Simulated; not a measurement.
## Pressure against volume in Sc4As3

The cell was found from a proposed guess, not taken from experiment.

Level of theory: DFT PBE, scalar-relativistic, plane waves, PAW. Settings of the last relaxation (14-atom cell): 420 eV, 6×6×6 k points, Gaussian smearing of 0.10 eV, no spin polarisation.

```
CELL_PARAMETERS angstrom
-4.08910 4.08910 4.08910
4.08910 -4.08910 4.08910
4.08910 4.08910 -4.08910
ATOMIC_POSITIONS crystal
Sc 0.50000 0.00000 0.36042
Sc 0.63958 0.63958 0.63958
Sc 0.00000 0.36042 0.50000
Sc 0.36042 0.50000 0.00000
Sc 0.86042 0.50000 0.00000
Sc 0.50000 0.00000 0.86042
Sc 0.00000 0.86042 0.50000
Sc 0.13958 0.13958 0.13958
As 0.37500 0.25000 0.62500
As 0.62500 0.37500 0.25000
As 0.25000 0.62500 0.37500
As 0.75000 0.87500 0.12500
As 0.12500 0.75000 0.87500
As 0.87500 0.12500 0.75000
```

The cell was set to several volumes, with shape and atoms relaxed at each where symmetry leaves them free. Pressure is positive in compression, and energies count from the lowest row. No row has a gap on its mesh.

```tsv
row	V (Å³/atom)	P (GPa)	ΔE (meV/atom)
1	17.191	14.82	96.6
2	17.777	10.19	51.2
3	18.363	?	?
4	18.949	2.88	5.0
5	19.535	0.01	0.0
6	20.121	-2.44	4.7
7	20.707	-4.50	17.7
8	21.489	-6.81	45.8
```

**Question.** Find B = −V·ΔP/ΔV from rows 4 and 6 and from rows 1 and 2, and from the two its slope B′ and its value B0 at zero pressure.

**Answer.** Rows 4 and 6 give −(18.949 + 20.121)/2 × (-2.44 − (2.88))/(20.121 − 18.949) = 88.7 GPa at a mean pressure of 0.22 GPa. Rows 1 and 2 give −(17.191 + 17.777)/2 × (10.19 − (14.82))/(17.777 − 17.191) = 138.1 GPa at a mean pressure of 12.50 GPa. So B′ = (138.1 − 88.7)/(12.50 − (0.22)) = 4.02 and B0 = 88.7 − 4.02 × (0.22) = 87.8 GPa. A third-order Birch–Murnaghan fit to all the energies gives B0 = 88.4 GPa and B′ = 4.3.

**Question.** Estimate the pressure and energy of row 3.

**Answer.** From row 5, V0 = 19.535 × (1 + (0.01)/87.8) = 19.537 Å³/atom. Murnaghan's form P = (B0/B′)·[(V0/V)^B′ − 1] gives (87.8/4.02) × [(19.537/18.363)^4.02 − 1] = 6.18 GPa; the computed pressure is 6.25 GPa, so the estimate is off by -0.07 GPa. The work of compression from row 4, with the mean of the two pressures, gives ΔE = 5.0 + (6.18 + 2.88)/2 × (18.949 − 18.363)/160.2 × 1000 = 21.6 meV/atom (1 eV/Å³ = 160.2 GPa); the computed value is 21.4 meV/atom.

All volumes keep the k mesh of the relaxed cell. A later test with randomly moved atoms came back to the same energy, though modes that don't fit the test's cell weren't probed.

Wall-clock times with 14 atoms in the input, where recorded: PBE relaxation (7 runs), 52 to 76 s each; PBE cell relaxation (2 runs), 32 s to 2.4 min each. They ran on one thread of Intel Xeon 6975P-C (Granite Rapids). Launch command: `dft run input.yaml --threads 1 --pin off --max-ram 2560MiB --backend cpu --events-out ev --progress --plain --runs-dir out`. Each time covers all that its run computed. The hosts were shared, so the times are rough. The program was a development build.
